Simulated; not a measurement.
Theory: DFT PBE, scalar-relativistic, plane waves, PAW. Several structures of Pt2Cl were relaxed, and the powder pattern of one of them was computed from 10° to 70° in 2θ (λ = 1.5406 Å; lines under 1 % are left out).

Cu Kα1 powder pattern (kinematic, no thermal factors).
2θ (°) (relative intensity): 16.80 (88), 28.47 (13), 33.98 (3), 37.47 (100), 38.78 (60), 42.54 (37), 51.47 (37), 51.99 (3), 52.50 (3), 56.01 (21), 58.91 (15), 64.01 (3), 66.71 (6), 67.15 (2), 68.48 (11), 69.34 (33)

Task: Which structure gives it?
A.

Space group I4/mmm (No. 139). a = 3.281 Å, b = 3.281 Å, c = 10.546 Å, α = 90.00°, β = 90.00°, γ = 90.00°
```json
{"atom": "Pt", "site": "4e", "symmetry": "4mm", "x": "0.5000", "y": "0.5000", "z": "0.1953"}
{"atom": "Cl", "site": "2a", "symmetry": "4/mmm", "x": "0.0000", "y": "0.0000", "z": "0.0000"}
```

B.

Space group P6/mmm (No. 191). a = 4.629 Å, b = 4.629 Å, c = 2.804 Å, α = 90.00°, β = 90.00°, γ = 120.00°
```tsv
atom	site	symmetry	x	y	z
Pt	2d	-6m2	0.3333	0.6667	0.5000
Cl	1a	6/mmm	0.0000	0.0000	0.0000
```

C.

Space group P3m1 (No. 156). a = 2.802 Å, b = 2.802 Å, c = 8.025 Å, α = 90.00°, β = 90.00°, γ = 120.00°
```csv
atom,site,symmetry,x,y,z
Pt,1b,3m.,0.3333,0.6667,0.5950
Pt,1a,3m.,0.0000,0.0000,0.3052
Cl,1a,3m.,0.0000,0.0000,0.0193
```

Result: A. Its strongest line, at 2θ = 37.47°, has d = λ/(2 sin θ) = 2.399 Å and is the (1 0 3) reflection of the conventional I4/mmm cell with a = 3.281 Å, c = 10.546 Å. The others have their strongest lines at 38.9° (B); 11.0° (C).

The cells needn't be stable.
